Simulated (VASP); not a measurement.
Write the native input for VASP 6.6.1 that does the following.

- Task: relaxation of cell and atoms
- Functional: PBE
- Potentials or basis: VASP PAW PBE potentials, release 64 (Cd, O)
- Cutoff: 520 eV
- k mesh: 14 × 14 × 14
- Occupations: gaussian, width 1 eV
- Spin: no spin polarisation
- Target pressure: 18 GPa
- Further INCAR settings: ALGO = Fast; EDIFF = 1e-07; IBRION = 2; EDIFFG = -0.002; NSW = 80; ISIF = 3
- Target pressure: 18 GPa

The structure of CdO lies in POSCAR:

```
CdO                                     
1.0
    2.7453479972     -0.0000000000     -0.0000000000
   -0.0000000000      2.7453479972     -0.0000000000
    0.0000000000     -0.0000000000      2.7453479972
  Cd              O             
     1     1
Direct
     0.0000000000000000    0.0000000000000000    0.0000000000000000
     0.5000000000000000    0.5000000000000000    0.5000000000000000
```

The cell was built by a generator and needn't be a form met in nature.

These files were run (other wordings do the same):

INCAR

```
SYSTEM = CdO
ALGO = Fast
EDIFF = 1E-7
EDIFFG = -0.002
ENCUT = 520
GGA = PE
IBRION = 2
ISIF = 3
ISMEAR = 0
LASPH = .TRUE.
LCHARG = .FALSE.
LREAL = .FALSE.
LWAVE = .FALSE.
NELM = 80
NSW = 80
PREC = Accurate
PSTRESS = 180.0
SIGMA = 1.0
```

KPOINTS

```
k-points
0
G
  14 14 14
  0 0 0
```

Potentials or basis: VASP PAW PBE potentials, release 64 (Cd, O).

The run is started by

```console
$ cat potpaw_PBE.64/Cd/POTCAR potpaw_PBE.64/O/POTCAR > POTCAR
$ mpirun -np 1 vasp_std > vasp.out
```

Results of the run:

```
Relaxed volume                                         : 11.46 Å³/atom
Relaxed cell                                           : a = 2.841 Å, b = 2.841 Å, c = 2.841 Å, α = 90.00°, β = 90.00°, γ = 90.00°
Space group after relaxing (to 0.05 Å)                 : Pm-3m (No. 221)
Energy change on relaxing (the enthalpy is what falls) : -211.1 meV/atom
Ionic steps                                            : 17
Pressure after relaxing                                : 18.0 GPa
Band gap on the k mesh                                 : none (metal or under the smearing width)
```

Caveat: the cell is relaxed towards a set pressure, so the enthalpy falls and the energy may rise.

It took 69 s on 1 thread of Intel(R) Xeon(R) 6975P-C (Granite Rapids), on a shared host, peak memory 0.16 GiB.
